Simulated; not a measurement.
# ZrRu2: a trial structure relaxed, part 2 of 3

Where does ZrRu2 go from the start given, Ni2In type (P6_3/mmc, No. 194)?

DFT PBE, scalar-relativistic, plane waves, PAW.

## 3. Coarse relaxation

Input file input.yaml:

```yaml
crystal:
  lattice:
    - [4.5468820681, 0.0, 0.0]
    - [-2.273441034, 3.9377153789, 0.0]
    - [0.0, 0.0, 5.5826877922]
  atoms:
    - { symbol: Zr, position: [0.3333333333, 0.6666666667, 0.25] }
    - { symbol: Zr, position: [0.6666666667, 0.3333333333, 0.75] }
    - { symbol: Ru, position: [0.0, 0.0, 0.0] }
    - { symbol: Ru, position: [0.0, 0.0, 0.5] }
    - { symbol: Ru, position: [0.3333333333, 0.6666666667, 0.75] }
    - { symbol: Ru, position: [0.6666666667, 0.3333333333, 0.25] }
basis:
  ecutwfc: 420
kpoints:
  mp_grid: { grid: [6, 6, 4] }
hamiltonian:
  xc: pbe
scf:
  occupations: { method: gaussian, width: 0.1 }
  lower_state_search: "off"
output:
  forces: true
  stress: true
  eigenvalues: true
relax:
  adjacent_minimum: "off"
  f_tol: 0.04
  max_steps: 70
  cell: { stress_tol: 0.4 }
```

Command:

```bash
dft run input.yaml --threads 1 --pin off --max-ram 2560MiB --backend cpu --events-out ev --progress --plain --runs-dir out
```

Standard output:

```text
Warning: RAYON_NUM_THREADS=1 ignored (pool sized by the plan → 1); use --threads N
Engine: dft, x86_64-unknown-linux-gnu
Pseudopotentials: kind: paw
Pseudopotential: Zr, paw, valence charge 12, recommended cutoff 420 eV (normal), Zr.paw
Pseudopotential: Ru, paw, valence charge 16, recommended cutoff 420 eV (normal), Ru.paw
Functional definition: PBE
  parameter kappa = 0.804
  parameter beta = 0.06672455060314922
  exchange = pbe_x(kappa = kappa, mu = beta*pi^2/3)
  correlation = pbe_c(beta = beta)
Crystal: 6 atoms, lattice volume = 99.954 Å³
Basis set: ecut = 420 eV, 1897 PW (Γ), exchange–correlation on 64×64×80 points (8 copies of the dense FFT grid, shifted against one another)
Bands: 53, of which v1, the nominal top of the filled ones, is band 44 counted from 1 (43 counted from 0)
Symmetry: 24 space group operations
Space group: P63/mmc (ITA 194), of the structure as read, at distance tolerance 4.6e-5 Å
k-points: 21 of 144
Non-local potential: Zr, projectors of the file, l = 0: 3, l = 1: 2, l = 2: 2, l = 3: 2
Non-local potential: Ru, projectors of the file, l = 0: 3, l = 1: 2, l = 2: 2, l = 3: 1
PAW form: soft (Blöchl's): semilocal exchange-correlation on the pseudo side does not see the compensation charge
PAW one-centre angular grid: Zr, 590 points (default); XC on 64 Gauss nodes
PAW one-centre angular grid: Ru, 590 points (default); XC on 64 Gauss nodes
Initial density: superposition of atomic densities (neutral atoms: chi_scale 0, normalization atom), corrected by the library's trained network
Initial wavefunctions: pseudopotential atomic-orbital guess
Functional: x = pbe(κ = 0.804, μ = 0.2195149727645171), c = pbe(β = 0.06672455060314922)
SCF iter   1: F=—  HF=-31883.218401 eV  |F-HF|=—  |Δ(HF+E_count)|=         —  Δρ=1.46e-2  dr2=2.15e-1  ethr=1.77e-3  ⟨swp⟩=4.6  Hψ=3221  notcnv=0
preconditioner: auto → Kerker (q_TF=auto, 2.671 Å⁻¹)  [metal: Δε(μ)=0.028 eV  Ē_g=9.693 eV  σ=0.100 eV  W_gap=0.16  n_scr=22 (ndim 8)  ℏωp=26.8 eV  f_vac=0.000  D(μ)=8.82/eV (n_scr^D=108)]
SCF iter   2: F=—  HF=-31883.202635 eV  |F-HF|=—  |Δ(HF+E_count)|=   1.58e-2  Δρ=6.87e-3  dr2=4.33e-2  ethr=2.45e-4  ⟨swp⟩=1.0  Hψ=1281  notcnv=0
SCF iter   3: F=—  HF=-31883.197994 eV  |F-HF|=—  |Δ(HF+E_count)|=   4.64e-3  Δρ=1.02e-3  dr2=9.08e-4  ethr=4.92e-5  ⟨swp⟩=2.0  Hψ=1305  notcnv=0
SCF iter   4: F=—  HF=-31883.197898 eV  |F-HF|=—  |Δ(HF+E_count)|=   9.59e-5  Δρ=2.00e-4  dr2=3.70e-5  ethr=1.03e-6  ⟨swp⟩=2.1  Hψ=1568  notcnv=0
SCF iter   5: F=—  HF=-31883.197927 eV  |F-HF|=—  |Δ(HF+E_count)|=   2.94e-5  Δρ=5.14e-5  dr2=3.33e-6  ethr=4.20e-8  ⟨swp⟩=2.2  Hψ=1917  notcnv=0
SCF iter   6: F=—  HF=-31883.197927 eV  |F-HF|=—  |Δ(HF+E_count)|=   3.80e-7  Δρ=9.99e-6  dr2=1.34e-7  ethr=3.78e-9  ⟨swp⟩=2.4  Hψ=1507  notcnv=0
SCF iter   7: F=-31883.197927 eV  HF=-31883.197927 eV  |F-HF|=4.47e-10  |Δ(HF+E_count)|=   7.13e-9  Δρ=2.00e-6  dr2=3.54e-9  ethr=1.14e-10  ⟨swp⟩=7.8  Hψ=3734  notcnv=0
SCF 1 converged in 7 iterations: F = -31883.197927 eV  dr2 = 3.54e-9
relax step   1: F+E_penalty+E_count = -31883.19792700 eV  Δ(F+E_penalty+E_count) = +0.000e0 eV  max|allowed force component| = 4.318e-17 eV/Å  Δτ_max = 0.0000 Å  P = -4.878 GPa  Ω = 99.954 Å³  (7 SCF iters, dr2 threshold 1.00e-7 eV, accepted)
Crystal: 6 atoms, lattice volume = 92.563 Å³
Basis set: ecut = 420 eV, 1825 PW (Γ), exchange–correlation on 64×64×80 points (8 copies of the dense FFT grid, shifted against one another)
Initial density: handed on by an earlier stage of this run
Initial wavefunctions: those handed on with the density
iter 1 solved again at ethr=6.01e-4 eV; its pass at ethr=3.10e-3 eV (dr2=5.29e-1 eV) is discarded
SCF iter   1: F=—  HF=-31883.159871 eV  |F-HF|=—  |Δ(HF+E_count)|=         —  Δρ=1.67e-2  dr2=5.33e-1  ethr=6.01e-4  ⟨swp⟩=1.0  Hψ=4719  notcnv=0
preconditioner: auto → Kerker (q_TF=auto, 2.705 Å⁻¹)  [metal: Δε(μ)=0.022 eV  Ē_g=10.038 eV  σ=0.100 eV  W_gap=0.13  n_scr=22 (ndim 8)  ℏωp=27.8 eV  f_vac=0.000  D(μ)=7.84/eV (n_scr^D=96)]
SCF iter   2: F=—  HF=-31883.105437 eV  |F-HF|=—  |Δ(HF+E_count)|=   5.44e-2  Δρ=7.67e-3  dr2=1.22e-1  ethr=6.01e-4  ⟨swp⟩=1.6  Hψ=1147  notcnv=0
SCF iter   3: F=—  HF=-31883.089167 eV  |F-HF|=—  |Δ(HF+E_count)|=   1.63e-2  Δρ=1.46e-3  dr2=2.94e-3  ethr=1.39e-4  ⟨swp⟩=2.0  Hψ=1369  notcnv=0
SCF iter   4: F=—  HF=-31883.088571 eV  |F-HF|=—  |Δ(HF+E_count)|=   5.97e-4  Δρ=3.18e-4  dr2=4.55e-5  ethr=3.34e-6  ⟨swp⟩=2.0  Hψ=2037  notcnv=0
SCF iter   5: F=—  HF=-31883.088591 eV  |F-HF|=—  |Δ(HF+E_count)|=   2.04e-5  Δρ=1.11e-4  dr2=9.26e-6  ethr=5.17e-8  ⟨swp⟩=2.0  Hψ=1528  notcnv=0
SCF iter   6: F=—  HF=-31883.088591 eV  |F-HF|=—  |Δ(HF+E_count)|=   2.53e-7  Δρ=2.73e-5  dr2=9.76e-7  ethr=1.05e-8  ⟨swp⟩=2.1  Hψ=1556  notcnv=0
SCF iter   7: F=-31883.088591 eV  HF=-31883.088591 eV  |F-HF|=1.68e-8  |Δ(HF+E_count)|=   3.51e-8  Δρ=8.38e-6  dr2=3.69e-8  ethr=6.82e-10  ⟨swp⟩=4.8  Hψ=3564  notcnv=0
SCF 2 converged in 7 iterations: F = -31883.088591 eV  dr2 = 3.69e-8
relax step   2: F+E_penalty+E_count = -31883.08859091 eV  Δ(F+E_penalty+E_count) = +1.093e-1 eV  max|allowed force component| = 4.626e-16 eV/Å  Δτ_max = 0.0000 Å  P = +11.001 GPa  Ω = 92.563 Å³  energy of the carried Pulay correction = +2.524e-3 eV  (7 SCF iters, dr2 threshold 6.00e-7 eV, rejected (line search))
Crystal: 6 atoms, lattice volume = 97.539 Å³
Basis set: ecut = 420 eV, 1873 PW (Γ), exchange–correlation on 64×64×80 points (8 copies of the dense FFT grid, shifted against one another)
iter 1 solved again at ethr=3.18e-4 eV; its pass at ethr=3.10e-3 eV (dr2=2.80e-1 eV) is discarded
SCF iter   1: F=—  HF=-31883.279673 eV  |F-HF|=—  |Δ(HF+E_count)|=         —  Δρ=1.17e-2  dr2=2.82e-1  ethr=3.18e-4  ⟨swp⟩=1.0  Hψ=4562  notcnv=0
preconditioner: auto → Kerker (q_TF=auto, 2.682 Å⁻¹)  [metal: Δε(μ)=0.038 eV  Ē_g=9.791 eV  σ=0.100 eV  W_gap=0.21  n_scr=22 (ndim 8)  ℏωp=27.1 eV  f_vac=0.000  D(μ)=8.02/eV (n_scr^D=96)]
SCF iter   2: F=—  HF=-31883.250996 eV  |F-HF|=—  |Δ(HF+E_count)|=   2.87e-2  Δρ=5.19e-3  dr2=6.16e-2  ethr=3.18e-4  ⟨swp⟩=1.0  Hψ=1114  notcnv=0
SCF iter   3: F=—  HF=-31883.243050 eV  |F-HF|=—  |Δ(HF+E_count)|=   7.95e-3  Δρ=9.89e-4  dr2=1.19e-3  ethr=7.00e-5  ⟨swp⟩=2.0  Hψ=1375  notcnv=0
SCF iter   4: F=—  HF=-31883.242825 eV  |F-HF|=—  |Δ(HF+E_count)|=   2.25e-4  Δρ=1.80e-4  dr2=1.95e-5  ethr=1.35e-6  ⟨swp⟩=2.0  Hψ=2038  notcnv=0
SCF iter   5: F=—  HF=-31883.242853 eV  |F-HF|=—  |Δ(HF+E_count)|=   2.83e-5  Δρ=6.65e-5  dr2=5.51e-6  ethr=2.21e-8  ⟨swp⟩=2.0  Hψ=1517  notcnv=0
SCF iter   6: F=—  HF=-31883.242852 eV  |F-HF|=—  |Δ(HF+E_count)|=   1.43e-6  Δρ=1.17e-5  dr2=6.03e-8  ethr=6.26e-9  ⟨swp⟩=2.1  Hψ=1493  notcnv=0
SCF iter   7: F=—  HF=-31883.242852 eV  |F-HF|=—  |Δ(HF+E_count)|=   1.83e-8  Δρ=4.12e-6  dr2=1.23e-8  ethr=4.36e-12  ⟨swp⟩=5.6  Hψ=4370  notcnv=0
SCF iter   8: F=-31883.242852 eV  HF=-31883.242852 eV  |F-HF|=2.07e-10  |Δ(HF+E_count)|=  3.20e-10  Δρ=5.25e-7  dr2=3.47e-10  ethr=4.36e-12  ⟨swp⟩=4.0  Hψ=3375  notcnv=0
SCF 3 converged in 8 iterations: F = -31883.242852 eV  dr2 = 3.47e-10
relax step   3: F+E_penalty+E_count = -31883.24285188 eV  Δ(F+E_penalty+E_count) = -4.492e-2 eV  max|allowed force component| = 3.284e-16 eV/Å  Δτ_max = 0.0000 Å  P = -0.398 GPa  Ω = 97.539 Å³  energy of the carried Pulay correction = +8.074e-4 eV  (8 SCF iters, accepted)
Crystal: 6 atoms, lattice volume = 97.302 Å³
iter 1 solved again at ethr=7.22e-7 eV; its pass at ethr=3.10e-3 eV (dr2=6.35e-4 eV) is discarded
SCF iter   1: F=—  HF=-31883.243731 eV  |F-HF|=—  |Δ(HF+E_count)|=         —  Δρ=5.89e-4  dr2=6.31e-4  ethr=7.22e-7  ⟨swp⟩=2.0  Hψ=4439  notcnv=0
preconditioner: auto → Kerker (q_TF=auto, 2.683 Å⁻¹)  [metal: Δε(μ)=0.050 eV  Ē_g=9.813 eV  σ=0.100 eV  W_gap=0.28  n_scr=22 (ndim 8)  ℏωp=27.1 eV  f_vac=0.000  D(μ)=8.36/eV (n_scr^D=108)]
SCF iter   2: F=—  HF=-31883.243668 eV  |F-HF|=—  |Δ(HF+E_count)|=   6.23e-5  Δρ=2.68e-4  dr2=1.31e-4  ethr=7.17e-7  ⟨swp⟩=1.0  Hψ=1114  notcnv=0
SCF iter   3: F=—  HF=-31883.243679 eV  |F-HF|=—  |Δ(HF+E_count)|=   1.04e-5  Δρ=6.03e-5  dr2=5.75e-6  ethr=1.48e-7  ⟨swp⟩=1.7  Hψ=1179  notcnv=0
iter 4 did not close the SCF: its close was put off for the readings that it lacked (scf_convergence_deferred on its scf_iter line)
SCF iter   4: F=-31883.243677 eV  HF=-31883.243677 eV  |F-HF|=1.90e-8  |Δ(HF+E_count)|=   1.49e-6  Δρ=1.16e-5  dr2=9.67e-8  ethr=6.53e-9  ⟨swp⟩=1.9  Hψ=1254  notcnv=0
iter 5 did not close the SCF: its close was put off for the readings that it lacked (scf_convergence_deferred on its scf_iter line)
SCF iter   5: F=-31883.243677 eV  HF=-31883.243677 eV  |F-HF|=2.98e-9  |Δ(HF+E_count)|=   1.26e-8  Δρ=2.97e-6  dr2=6.42e-9  ethr=1.10e-10  ⟨swp⟩=2.0  Hψ=2044  notcnv=0
SCF iter   6: F=-31883.243677 eV  HF=-31883.243677 eV  |F-HF|=5.82e-11  |Δ(HF+E_count)|=  1.02e-10  Δρ=5.18e-7  dr2=2.05e-10  ethr=7.30e-12  ⟨swp⟩=1.0  Hψ=2639  notcnv=0
SCF 4 converged in 6 iterations: F = -31883.243677 eV  dr2 = 2.05e-10
relax step   4: F+E_penalty+E_count = -31883.24367708 eV  Δ(F+E_penalty+E_count) = -8.252e-4 eV  max|allowed force component| = 4.333e-16 eV/Å  Δτ_max = 0.0000 Å  P = +0.074 GPa  Ω = 97.302 Å³  energy of the carried Pulay correction = +8.894e-4 eV  (6 SCF iters, dr2 threshold 6.00e-7 eV, accepted)
Initial wavefunctions: pseudopotential atomic-orbital guess (no wavefunctions were taken with the density)
iter 1 solved again at ethr=8.08e-8 eV; its pass at ethr=3.10e-3 eV (dr2=7.11e-5 eV) is discarded
SCF iter   1: F=—  HF=-31883.242688 eV  |F-HF|=—  |Δ(HF+E_count)|=         —  Δρ=6.93e-5  dr2=7.52e-7  ethr=8.08e-8  ⟨swp⟩=3.0  Hψ=6367  notcnv=0
preconditioner: auto → Kerker (q_TF=auto, 2.683 Å⁻¹)  [metal: Δε(μ)=0.050 eV  Ē_g=9.812 eV  σ=0.100 eV  W_gap=0.27  n_scr=22 (ndim 8)  ℏωp=27.1 eV  f_vac=0.000  D(μ)=8.33/eV (n_scr^D=96)]
SCF iter   2: F=—  HF=-31883.242715 eV  |F-HF|=—  |Δ(HF+E_count)|=   2.72e-5  Δρ=3.59e-5  dr2=1.82e-7  ethr=8.54e-10  ⟨swp⟩=2.5  Hψ=2025  notcnv=0
iter 3 did not close the SCF: its close was put off for the readings that it lacked (scf_convergence_deferred on its scf_iter line)
SCF iter   3: F=-31883.242715 eV  HF=-31883.242715 eV  |F-HF|=1.36e-9  |Δ(HF+E_count)|=   1.14e-7  Δρ=2.76e-6  dr2=1.15e-9  ethr=2.07e-10  ⟨swp⟩=2.0  Hψ=2034  notcnv=0
iter 4 did not close the SCF: its close was put off for the readings that it lacked (scf_convergence_deferred on its scf_iter line)
SCF iter   4: F=-31883.242715 eV  HF=-31883.242715 eV  |F-HF|=5.09e-11  |Δ(HF+E_count)|=   1.50e-9  Δρ=3.90e-7  dr2=1.19e-10  ethr=1.30e-12  ⟨swp⟩=2.0  Hψ=2039  notcnv=0
iter 5 did not close the SCF: its close was put off for the readings that it lacked (scf_convergence_deferred on its scf_iter line)
SCF iter   5: F=-31883.242715 eV  HF=-31883.242715 eV  |F-HF|=7.28e-12  |Δ(HF+E_count)|=  1.46e-11  Δρ=7.38e-8  dr2=3.81e-12  ethr=1.00e-12  ⟨swp⟩=1.0  Hψ=1113  notcnv=0
iter 6 did not close the SCF: its close was put off for the readings that it lacked (scf_convergence_deferred on its scf_iter line)
SCF iter   6: F=-31883.242715 eV  HF=-31883.242715 eV  |F-HF|=0.00e0  |Δ(HF+E_count)|=    0.00e0  Δρ=1.24e-8  dr2=1.29e-13  ethr=1.00e-12  ⟨swp⟩=1.0  Hψ=1113  notcnv=0
SCF iter   7: F=-31883.242715 eV  HF=-31883.242715 eV  |F-HF|=7.28e-12  |Δ(HF+E_count)|=  7.28e-12  Δρ=2.02e-9  dr2=2.11e-15  ethr=1.00e-12  ⟨swp⟩=1.0  Hψ=2311  notcnv=0
SCF 5 converged in 7 iterations: F = -31883.242715 eV  dr2 = 2.11e-15
relax step   5: F+E_penalty+E_count = -31883.24271502 eV  Δ(F+E_penalty+E_count) = +9.621e-4 eV  max|allowed force component| = 3.269e-16 eV/Å  Δτ_max = 0.0000 Å  P = +0.083 GPa  Ω = 97.302 Å³  stress off target by 2.13e-1 GPa  SCF on the basis re-selected at this cell (its energy is not comparable with the rows above)  (7 SCF iters)
basis re-selected at this cell: Δ(F+E_penalty+E_count) = +9.621e-4 eV, ΔP = +0.009 GPa vs the last step (what re-selecting the basis moved, of the pressure what is left beyond the Pulay correction that the steps carried, after the strain that the cell walked since its last selection, with what the two solves' SCF thresholds leave and, on support functions, any second-order correction that the steps lacked; it is no measure of the basis error at this ecutwfc). This SCF's stress stands 2.13e-1 GPa from its target on what of the cell is left free (relax.cell.stress_tol is 4.00e-1 GPa) and its largest allowed force component is 3.27e-16 eV/Å (relax.f_tol is 4.00e-2 eV/Å): within both
SCF converged after 7 iterations
Free energy (F): -31883.242715 eV
Harris-Foulkes:  -31883.242715 eV  (|F-HF|=7.28e-12)
Internal energy: -31883.201085 eV  (E = F + TS)
E sigma→0 (E₀):  -31883.221900 eV
Entropy (-TS):   -0.041630 eV (-6.938 meV/atom)
Fermi energy:    19.264583 eV
--- Per-component energies (eV) ---
  E_band       = -482.959703
  E_kinetic    = 2736.575253
  E_local      = -6897.857984  (includes V_loc(G=0)·N_el)
  E_nonlocal   = 1538.327340
  E_hartree    = 2267.370329
  E_xc         = -1087.609285
  E_vxc        = -1341.375239  (∫ρ·V_xc dr)
  E_paw        = -19754.605912  (= ΣΔE_a)
  E_vpaw       = -1053.369026  (= ΣTr[D̂ρ^β])
  E_aug_tail   = -0.000704  (compensation charges beyond the density's cutoff)
  E_ewald      = -10685.400121
  E_smearing   = -0.041630  (= −TS)
  E_closure    = 0.000000  (closes the sum)
  Σ components = -31883.242715   (vs F -31883.242715, Δ=0.00e0)
--- Forces (eV/Å), atoms counted from 1 ---
  atom   1  Zr     0.00000000    -0.00000000    -0.00000000
  atom   2  Zr    -0.00000000     0.00000000     0.00000000
  atom   3  Ru     0.00000000    -0.00000000    -0.00000000
  atom   4  Ru    -0.00000000    -0.00000000     0.00000000
  atom   5  Ru     0.00000000    -0.00000000     0.00000000
  atom   6  Ru    -0.00000000     0.00000000    -0.00000000
  max |Σ_I F_I| component: 4.63e-17 eV/Å
--- Stress (GPa, compression-positive) ---
        0.018564       0.000000      -0.000000
        0.000000       0.018564       0.000000
       -0.000000       0.000000       0.212724
  P = ⅓ Tr σ = 0.0833 GPa (0.833 kbar)
--- Band table (eV; the first three rows and the last of 21) ---
  k-point 0: bands = ["-52.7862", "-52.7442", "-52.6009", "-52.5982", "-28.8439", "-28.8325", "-23.0127", "-22.8458", "-22.8458", "-22.7180", "-22.7180", "-22.7178", "-22.7178", "-22.6577", "-22.6227", "-22.6227", "-22.6097", "-22.5514", "-7.0233", "-7.0233", "-6.9659", "-6.9659", "-6.9650", "-6.8271", "12.8695", "15.0199", "15.0199", "15.0600", "15.5828", "15.5828", "16.3472", "17.3771", "17.3771", "17.3920", "17.4589", "17.4589", "17.7773", "17.8379", "18.3189", "18.3189", "18.7960", "18.7960", "19.0389", "19.0389", "19.9535", "19.9535", "20.5143", "20.5143", "21.7994", "21.7994", "22.9539", "22.9539", "22.9657"]
  k-point 1: bands = ["-52.7802", "-52.7505", "-52.6003", "-52.5985", "-28.8435", "-28.8354", "-22.9584", "-22.8345", "-22.8345", "-22.7619", "-22.7619", "-22.7013", "-22.6787", "-22.6787", "-22.6292", "-22.6292", "-22.6007", "-22.5655", "-7.0153", "-7.0153", "-6.9747", "-6.9747", "-6.9614", "-6.8642", "13.2854", "15.2920", "15.2920", "15.4957", "15.6094", "15.7923", "15.7923", "16.9006", "16.9006", "17.0967", "17.0967", "17.2931", "18.1313", "18.4727", "18.6548", "18.6548", "18.8477", "18.8477", "18.9912", "18.9912", "19.8064", "19.8064", "20.6827", "20.6827", "21.4763", "21.4763", "21.6315", "23.2197", "23.2197"]
  k-point 2: bands = ["-52.7655", "-52.7655", "-52.5993", "-52.5993", "-28.8407", "-28.8407", "-22.8270", "-22.8270", "-22.8038", "-22.8038", "-22.8038", "-22.8038", "-22.6484", "-22.6484", "-22.6484", "-22.6484", "-22.5830", "-22.5830", "-6.9954", "-6.9954", "-6.9954", "-6.9954", "-6.9295", "-6.9295", "14.3451", "14.3451", "15.9866", "15.9866", "15.9866", "15.9866", "16.4169", "16.4169", "16.4169", "16.4169", "16.5163", "16.5163", "18.8882", "18.8882", "18.8882", "18.8882", "18.9864", "18.9864", "19.3088", "19.3088", "19.3088", "19.3088", "21.0533", "21.0533", "21.0533", "21.0533", "21.2297", "21.2297", "23.5034"]
  k-point 20: bands = ["-52.7631", "-52.7631", "-52.6015", "-52.6015", "-28.8549", "-28.8549", "-22.8661", "-22.8661", "-22.8248", "-22.8248", "-22.7416", "-22.7416", "-22.6732", "-22.6732", "-22.6432", "-22.6432", "-22.5423", "-22.5423", "-7.0438", "-7.0438", "-6.9760", "-6.9760", "-6.9079", "-6.9079", "15.2655", "15.2655", "16.1969", "16.1969", "16.3284", "16.3284", "16.3347", "16.3347", "17.1067", "17.1067", "17.1288", "17.1288", "17.6155", "17.6155", "18.2461", "18.2461", "18.3702", "18.3702", "18.4842", "18.4842", "19.0155", "19.0155", "20.7549", "20.7549", "21.5087", "21.5087", "22.3312", "22.3312", "23.2385"]
--- Relaxed structure (4 steps of the walk, 3 accepted, 1 SCFs on fresh bases) ---
  F+E_penalty+E_count = -31883.24271502 eV   max|allowed force component| = 3.269e-16 eV/Å   (the final SCF, on the basis selected at the relaxed cell)
  cell:  # Å, volume = 97.3019 Å³
    - [4.493355396164961, -2.8527601678504128e-11, 0.0]
    - [-2.2466776980577743, 3.8913599213250096, 0.0]
    - [0.0, 0.0, 5.564796361062302]
  atoms:
    - { symbol: Zr, position: [0.3333333333333333, 0.6666666666666666, 0.25000000000000006] }
    - { symbol: Zr, position: [0.6666666666666666, 0.3333333333333333, 0.7500000000000003] }
    - { symbol: Ru, position: [-3.1692099032548907e-35, -1.613345126120767e-36, 4.79142448960721e-36] }
    - { symbol: Ru, position: [-2.7125091775056144e-35, 3.9909063638409684e-36, 0.5000000000000001] }
    - { symbol: Ru, position: [0.3333333333333333, 0.6666666666666666, 0.7500000000000003] }
    - { symbol: Ru, position: [0.6666666666666666, 0.3333333333333333, 0.25000000000000006] }
```

It took 1.7 min on 1 thread of Intel Xeon at 2.50GHz (Skylake/Cascade Lake), shared host; peak memory 0.44 GiB.

Step by step:

```
step  E - E(step 1) (eV/cell)  largest force component (eV/Å)  pressure (GPa)  volume (Å³)
   1                   0.0000                          0.0000           -4.88        99.95
   2                   0.1093                          0.0000           11.00        92.56
   3                  -0.0449                          0.0000           -0.40        97.54
   4                  -0.0457                          0.0000            0.07        97.30
   5                  -0.0448                          0.0000            0.08        97.30
```

Step 1 is the start. Step 5 repeats the geometry before it on a plane-wave basis chosen anew for that cell, so its energy need not be comparable with the rows above. Step 2 was tried and not accepted.

|  | before | after | change |
| --- | --- | --- | --- |
| a (Å) | 4.547 | 4.493 | -1.2 % |
| b (Å) | 4.547 | 4.493 | -1.2 % |
| c (Å) | 5.583 | 5.565 | -0.3 % |
| volume (Å³/atom) | 16.66 | 16.22 | -2.7 % |
| shortest distance (Å) | 2.625 | 2.594 | -1.2 % |
| space group (0.01 Å) | P6_3/mmc | P6_3/mmc | same |

Forces and stress were held to the start's 24 operations: a distortion of lower symmetry was not tested.

(Part 2 of 3 ends here.)
